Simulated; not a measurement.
**Bi started on a Si site next to a C vacancy in 4H-SiC, 95 atoms, charge +1 (k site)**

All numbers come from an electronic-structure code (PAW, plane waves, no spin–orbit coupling) at the single k point (¼, ¼, ¼) without its symmetry partners. The atoms were relaxed with PBEsol in a fixed cell; other functionals are single points on those atoms unless said otherwise. The valence top and gap of the host come from its small cell on a dense mesh, with the band extrema sought between the mesh points, lined up by the mean potential, PBEsol gap 2.12 eV, r²SCAN gap 2.60 eV. The charge correction uses an assumed dielectric constant of 9.7.

Cell: a = 9.234 Å, b = 10.663 Å, c = 10.076 Å, α = 90.00°, β = 90.00°, γ = 90.00°.

Nearest atoms after relaxation, from the placed atom (for vacancies from the middle of the vacant sites): C at 2.19 Å, C at 2.20 Å, C at 2.23 Å, Si at 2.94 Å, Si at 3.00 Å, Si at 3.07 Å, Si at 3.07 Å, C at 3.07 Å.

Chemical potentials μ are those of reference phases of the elements at zero temperature by the same functional (the usual solids, diamond for C, grey Sn, and the molecules H2, N2, O2, F2, Cl2, Br2 and S8).

```
functional  E(defect) − E(host) − Σ nμ + q·E_VBM (eV)  monopole (eV)  alignment (eV)  formation energy at E_F = VBM (eV)  moment (μB)            wall time, shared host
    PBEsol                                       6.15           0.21            0.07                                6.43  0 (no spin)  43 s on NVIDIA H100 (relaxation)
```

(1) Estimate the formation energy and moment that r²SCAN gives on these atoms.

r²SCAN one-electron levels near the gap (the ten most localised at most), from the host's valence top, not corrected for the charge's images:

| level (eV) | spin | filling | atoms sharing it | element of the atom with most weight |
| --- | --- | --- | --- | --- |
| -0.15 | both | 2.00 | 61.0 | spread |
| 1.17 | both | 2.00 | 13.4 | Bi |
| 2.04 | both | 0.00 | 10.5 | Si |
| 2.31 | both | 0.00 | 12.4 | Si |

All elements are taken at their own reference at once; growth conditions shift these energies, within the limits that competing phases set.

One k point and a cell of this size can leave errors of several tenths of an eV in such numbers.

Answers

(1) 7.21 eV at E_F = VBM (6.92 eV before the monopole term 0.21 eV and the alignment 0.08 eV), moment 0 (no spin).
